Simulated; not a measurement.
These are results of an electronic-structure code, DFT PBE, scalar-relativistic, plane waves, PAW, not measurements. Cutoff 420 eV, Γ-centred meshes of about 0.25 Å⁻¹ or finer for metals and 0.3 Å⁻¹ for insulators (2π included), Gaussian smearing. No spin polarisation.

Relaxed structures of BeZn4O3, with energies over the first row. Coordination counts O atoms around Be and Zn (those within 1.25 times the shortest such distance or 1.15 times the sum of covalent radii; a plus sign parts nearer from farther groups; the shortest distance is added where it exceeds 1.18 times the sum of covalent radii; a slash parts the counts of unlike sites).

```
#  form                                   sites  V (Å³/atom)                     coordination  ΔE (meV/atom)
1  P3m1  Be 1b; Zn 1b, 1a, 1a, 1c; O 1a, 1b, 1a         11.8  Be 1+3, Zn 1/3/4/3+3 from 3.5 Å              0
2   R3m                  Be 3a; Zn 9b, 3a; O 9b         15.0                     Be 3, Zn 2/3            262
```

A further structure, relaxed alike:

```xyz
8
Lattice="2.9472 0.0000 0.0000 0.0000 2.9472 0.0000 0.0000 0.0000 11.2247" Properties=species:S:1:pos:R:3 pbc="T T T"
Be    0.0000    0.0000    0.0000
Zn    1.4736    1.4736    2.2314
Zn    1.4736    1.4736    8.9933
Zn    0.0000    1.4736    4.2935
Zn    1.4736    0.0000    6.9312
O     1.4736    0.0000   10.3591
O     0.0000    1.4736    0.8656
O     0.0000    0.0000    5.6124
```

Question: Place it among the others.

Answer: It falls between rows 1 and 2, 24 meV/atom above row 1, with space group P-4m2 (No. 115) and 12.2 Å³/atom. Counting O atoms around Be and Zn, this cell has Be 4, Zn 2 and row 1 has Be 1+3, Zn 1/3/4/3+3 from 3.5 Å. Around Be lie 4 O at 1.71 Å; around Zn on its first site lie 2 O at 2.01 Å; Zn on its second site is surrounded by 2 O at 1.98 Å; O on a site of symmetry 2mm has 2 Be at 1.71 Å and 2 Zn at 2.01 Å; 1 more site not described.

The k mesh leaves some 4 meV/atom of noise in the energy of each metallic cell. Trial moments fell under 0.15 μB along the way in P3m1 and P-4m2; another start might hold them. Cells relaxed within their symmetry can be saddle points.

Wall time of the runs, where recorded: PBE single point (4 runs, 8 atoms), 33 to 42 s each on one thread; PBE cell relaxation (3 runs, 8 atoms), 2 to 9.5 min each on one thread; PBE phonon run, 11 min on 3 threads. They ran on AMD EPYC 7R43 (Zen 3). Launch command of the longest: `dft run input.yaml --threads 3 --pin off --max-ram 7680MiB --backend cpu --events-out ev --progress --plain --runs-dir out`. The times give a sense of scale, and aren't a controlled comparison. The hosts were shared, and the program was a development build.
